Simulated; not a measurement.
## Is this Zn₅Se₃S₂ stable against decomposition?

Theory: DFT PBE, scalar-relativistic, plane waves, PAW. All cells share a 420 eV cutoff and Γ-centred k meshes spaced at most about 0.3 Å⁻¹ (2π included). No spin polarisation.

Energies over the elements count from the elements' standard structures at the same level, with no fitted energy shifts.

These are static total energies at zero pressure. The reference forms of S and Se are held partly by dispersion forces, which this level lacks.

The competitors are the elements and 6 reference phases of this chemical system (from databases or known types: Zn2SeS, ZnS, ZnS2, ZnS3, ZnSe, ZnSe2), relaxed at the same level; other known phases may be missing.

The candidate was reached from: Se and S ordered on zinc blende sites.

```
Zn Se S
1.0
    -1.98642    1.98642   14.03184
     1.98642   -1.98642   14.03184
     1.98642    1.98642  -14.03184
Zn Se S
5 3 2
Direct
  0.59352 0.59352 0.00000
  0.19779 0.19779 0.00000
  0.80221 0.80221 0.00000
  0.40648 0.40648 0.00000
  0.00000 0.00000 0.00000
  0.14569 0.64569 0.50000
  0.75000 0.25000 0.50000
  0.35431 0.85431 0.50000
  0.95326 0.45326 0.50000
  0.54674 0.04674 0.50000
```

Question: Is it stable, and against what?

Answer: Not stable. Its formation energy is -0.749 eV/atom. The lowest competing mixture at this composition is this:

| phase | space group | source | share of atoms | ΔE_f (eV/atom) |
| --- | --- | --- | --- | --- |
| ZnS | F-43m (No. 216) | COD | 0.4000 | -0.822 |
| ZnSe | F-43m (No. 216) | Materials Project | 0.6000 | -0.713 |

The mixture lies at -0.757 eV/atom, and the candidate lies 8 meV/atom above it. The candidate matches no cell in the subsets of the Crystallography Open Database and the Materials Project at hand. Such a margin is small enough for a metastable phase. Whether it is a true minimum wasn't tested by phonons.
